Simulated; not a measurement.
A trial structure of CdS was built thus: species swapped into a database cell of SnP (I4mm, No. 107), with Cd on the Sn sites and S on the P sites. Its size is a rough estimate.

```cif
data_structure
_symmetry_space_group_name_H-M 'I4mm'
_symmetry_Int_Tables_number 107
_cell_length_a 3.8178
_cell_length_b 3.8178
_cell_length_c 5.9424
_cell_angle_alpha 90.000
_cell_angle_beta 90.000
_cell_angle_gamma 90.000
_cell_volume 86.61
loop_
_atom_site_label
_atom_site_type_symbol
_atom_site_symmetry_multiplicity
_atom_site_Wyckoff_symbol
_atom_site_fract_x
_atom_site_fract_y
_atom_site_fract_z
_atom_site_occupancy
Cd1 Cd 2 a 0.00000 0.00000 0.00000 1
S1 S 2 a 0.00000 0.00000 0.42800 1
```

Level of theory: DFT PBE, scalar-relativistic, plane waves, PAW. Cutoff 420 eV, Gaussian smearing, Γ-centred meshes. Cell and atoms relax first on a coarse mesh, the cell is then made exact in the group found at 0.06 to 0.08 Å, and last on a converged mesh; the steps can't lower the symmetry of their start. No spin polarisation.

A guess keeps its type if space group and coordination stay and the shape of the cell changes little (axis ratios within about 15 %, angles within 6°); the volume may change.

Problem. Does it keep its structure type, or change into something else?

Solution. It keeps its type. The symmetry stays I4mm (No. 107). The volume per atom grows by 3.7 %, from 21.7 to 22.5 Å³. The shortest distance goes from 2.54 Å (Cd–S) to 2.57 Å (Cd–S). The ratio c/a of the conventional cell changes by a factor of 1.12. Counting neighbours within 15 % of an atom's shortest distance, the start has Cd 5, S 5 and the end Cd 5, S 5.

The last run used a 14×14×14 mesh for its 2-atom cell and Gaussian smearing of 0.02 eV. Symmetry constrained the relaxation, so the result can be a saddle point. Another cell of the same search, in P6_3mc, lies 131 meV/atom lower, so this cell isn't the stable form at this level.

Cost: 3 of the runs behind this (PBE cell relaxation; inputs of 2 to 4 atoms) took 3.9 to 26 s of wall time each, on one thread of AMD EPYC 9R45 (Zen 5). Launch command: `dft run input.yaml --threads 1 --pin off --max-ram 2560MiB --backend cpu --events-out ev --progress --plain --runs-dir out`. The hosts were shared with other jobs. The program was a development build.
